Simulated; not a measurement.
Theory: DFT PBE, scalar-relativistic, plane waves, PAW. Settings: cutoff 420 eV, Γ-centred meshes spaced at most about 0.3 Å⁻¹, and about 0.25 Å⁻¹ or finer for metals (2π included), Gaussian smearing. No spin polarisation.

Each guess is relaxed in cell and atoms at zero pressure, on a coarse mesh first where it starts far from rest and then on a converged one. The steps can't lower the symmetry of the start, but it can rise. Energies are static (0 K, no zero-point motion).

Two unrelaxed guesses for YAlSe3:

A.

```yaml
crystal:
  lattice:
    - [4.81095, 0.00000, 0.00000]
    - [0.00000, 4.81095, 0.00000]
    - [0.00000, 0.00000, 4.81095]
  atoms:
    - { symbol: Y, position: [0.00000, 0.00000, 0.00000] }
    - { symbol: Al, position: [0.50000, 0.50000, 0.50000] }
    - { symbol: Se, position: [0.00000, 0.50000, 0.50000] }
    - { symbol: Se, position: [0.50000, 0.00000, 0.50000] }
    - { symbol: Se, position: [0.50000, 0.50000, 0.00000] }
```

B.

```yaml
crystal:
  lattice:
    - [5.12821, 0.00000, 0.00000]
    - [0.00000, 5.12821, 0.00000]
    - [0.00000, 0.00000, 5.12821]
  atoms:
    - { symbol: Y, position: [0.00000, 0.00000, 0.00000] }
    - { symbol: Al, position: [0.50000, 0.50000, 0.50000] }
    - { symbol: Se, position: [0.00000, 0.50000, 0.50000] }
    - { symbol: Se, position: [0.50000, 0.00000, 0.50000] }
    - { symbol: Se, position: [0.50000, 0.50000, 0.00000] }
```

**Question.** Which guess leads to the lower structure, and by how much?

**Answer.** Both fall into one structure. A: Pm-3m at 22.3 Å³/atom → Pm-3m (cubic perovskite type) at 23.4 Å³/atom; B: Pm-3m at 27.0 Å³/atom → Pm-3m (cubic perovskite type) at 23.4 Å³/atom. Conventional cell: a = 4.893 Å. Y has 12 Se at 3.46 Å; Al has 6 Se at 2.45 Å; Se is surrounded by 2 Al at 2.45 Å, 4 Y at 3.46 Å and 8 Se at 3.46 Å.

```
Y Al Se
1.0
     4.89294    0.00000    0.00000
     0.00000    4.89294    0.00000
     0.00000    0.00000    4.89294
Y Al Se
1 1 3
Direct
  0.00000 0.00000 0.00000
  0.50000 0.50000 0.50000
  0.00000 0.50000 0.50000
  0.50000 0.00000 0.50000
  0.50000 0.50000 0.00000
```

Ends held by symmetry can be saddle points.
